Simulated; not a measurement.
A zone-centre phonon calculation by perturbation theory of BN built on the rocksalt prototype with a plane-wave code, at the level PBEsol. Cell and atoms come from a relaxation with PBEsol.

The input:
```yaml
crystal:
  lattice:
    - [0.0, 1.741357807, 1.741357807]
    - [1.741357807, 0.0, 1.741357807]
    - [1.741357807, 1.741357807, 0.0]
  atoms:
    - { symbol: B, position: [0.0, 0.0, 0.0] }
    - { symbol: "N", position: [0.5, 0.5, 0.5] }
kpoints:
  mp_grid: { grid: [10, 10, 10] }
hamiltonian:
  xc: pbesol
scf:
  occupations: { method: fixed }
phonons:
  method: dfpt
  dielectric: true
  qpoints: [[0, 0, 0]]
  rigid_motions: translations
```

Command: `dft run input.yaml --threads 2 --pin off --max-ram 2211MiB --backend cpu --events-out ev --progress --plain --runs-dir out`. Wall time 8 s on 2 threads of Arm Neoverse V1 (shared host); peak host memory 0.35 GiB.

The output, standing remarks left out:
```
Functional definition: PBEsol
Crystal: 2 atoms, lattice volume = 10.561 Å³
Basis set: ecut = 420 eV, 181 PW (Γ)
Bands: 8, of which v1, the nominal top of the filled ones, is band 4 counted from 1 (3 counted from 0)
Symmetry: 48 space group operations
k-points: 102 of 1000 (irreducible under 8 space group operations, time reversal used)
WARN: field response: ε∞ stands inside a basis, on 10×10×10 points; the force constants stand on the 10×10×10 k-mesh, whose period is 13.85 times the interband length at k = (0.0000, 0.0000, -0.5000), direct gap 5.867 eV, under 14 […]
SCF converged after 7 iterations
Free energy (F): -530.468529 eV
Fermi energy:    14.611012 eV
--- Phonons (Γ-DFPT): 2 representative perturbations + reference, on 102 of 1000 k-points ---
  Γ frequencies (cm⁻¹): -687.45 -687.45 -687.45 0.00 0.00 0.00
  ε∞ (high-frequency dielectric tensor):
        8.561209     0.000000     0.000000
        0.000000     8.561209     0.000000
        0.000000     0.000000     8.561209
  Born effective charges Z* (e; rows j = field, columns β = displacement):
    site 0:
         3.84093    0.00000    0.00000
         0.00000    3.84093    0.00000
         0.00000    0.00000    3.84093
    site 1:
        -3.84093    0.00000    0.00000
         0.00000   -3.84093    0.00000
         0.00000    0.00000   -3.84093
  ε∞ is read to err by 2.4e-2, Z* by 1.3e-2 e
  optical modes at Γ without the LO–TO term, one row a degenerate level:
      ω (cm⁻¹)  modes    IR ((D/Å)²/amu)
       -687.45      3           167.3538
  optical modes at Γ + LO–TO along q̂ = [1.0000, 0.0000, 0.0000]:
      ω (cm⁻¹)  modes    IR ((D/Å)²/amu)
       -687.45      2           111.5692
        918.36      1            55.7846
  optical modes at Γ + LO–TO along q̂ = [0.0000, 1.0000, 0.0000]: as above
  optical modes at Γ + LO–TO along q̂ = [0.0000, 0.0000, 1.0000]: as above
```

One optical level at Γ is imaginary (687i cm⁻¹, printed negative), so this structure is unstable at this level. By the program's warning the force constants, and with them frequencies and ε⁰, aren't converged on this mesh. The clamped-ion dielectric constant comes out as 8.56 in all directions. Born charges, averaged over directions: B +3.84, N -3.84 e.

The cell comes from a prototype generator: it can be a known phase or a hypothetical one. Spin polarisation is off.
